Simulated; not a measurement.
## LDA, PBE, PBEsol and r²SCAN on Zr

```xyz
1
Lattice="-1.7874 1.7874 1.7874 1.7874 -1.7874 1.7874 1.7874 1.7874 -1.7874" Properties=species:S:1:pos:R:3 pbc="T T T"
Zr    0.0000    0.0000    0.0000
```

The structure comes from a relaxation in the same program, started in the bcc type, and has space group Im-3m. Whether it is a known phase or the ground state wasn't checked.

One fixed cell is solved with several functionals by LAPW (all electrons), scalar-relativistically. A positive pressure means that the functional wants a larger cell.

Settings: a Γ-centred 16×16×16 k mesh, Fermi–Dirac smearing of 0.05 eV, basis error target 0.25 meV/atom, no spin polarisation.

(1) Order the settings by the pressure that they give at this fixed cell, lowest first.
A. PBEsol
B. PBE
C. LDA
D. r²SCAN

Answers

(1) C (-6.80 GPa), A (-3.89 GPa), B (0.03 GPa), D (0.51 GPa).

Time and hardware: 4 timed runs behind this took 13 to 15 s of wall time each, on one thread of AMD EPYC 7R43 (Zen 3) or Arm Neoverse V1. The hosts were shared, and the program was a development build.
